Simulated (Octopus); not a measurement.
A run of Octopus 16.4:

File inp:

```
CalculationMode = gs
UnitsOutput = eV_Angstrom
PeriodicDimensions = 3
ExperimentalFeatures = yes
PseudopotentialSet = pseudodojo_pbe
%LatticeParameters
 1*angstrom | 1*angstrom | 1*angstrom
%
%LatticeVectors
 1.85430958 | -2.65030851 | 0
 1.85430958 | 2.65030851 | 0
 0 | 0 | 5.19417812
%
%ReducedCoordinates
 "Sn" | 0 | 0 | 0
 "S" | 0.5 | 0.5 | 0.5
%
%Spacing
 0.12938377*angstrom | 0.12938377*angstrom | 0.12985445*angstrom
%
DerivativesOrder = 8
%KPointsGrid
 9 | 9 | 5
%
KPointsUseSymmetries = yes
XCFunctional = gga_x_pbe + gga_c_pbe
SmearingFunction = fermi_dirac
Smearing = 0.05*eV
ExtraStates = 6
Eigensolver = chebyshev_filter
ConvRelDens = 3e-7
MaximumIter = 120
```

Potentials or basis: pseudodojo_pbe (PseudoDojo 0.5, PBE).

Launch:

```console
$ OMP_NUM_THREADS=1 octopus > out.log
```

Hardware: 1 thread of Arm Neoverse V2, with other jobs on the host.

Q: Estimate the wall time of this run.

A: Wall time 7.6 min on 1 thread of Arm Neoverse V2, with other jobs on the host, peak memory 1.6 GiB. Counts: scf iterations 16, k points 75, grid 25000, bands 16.
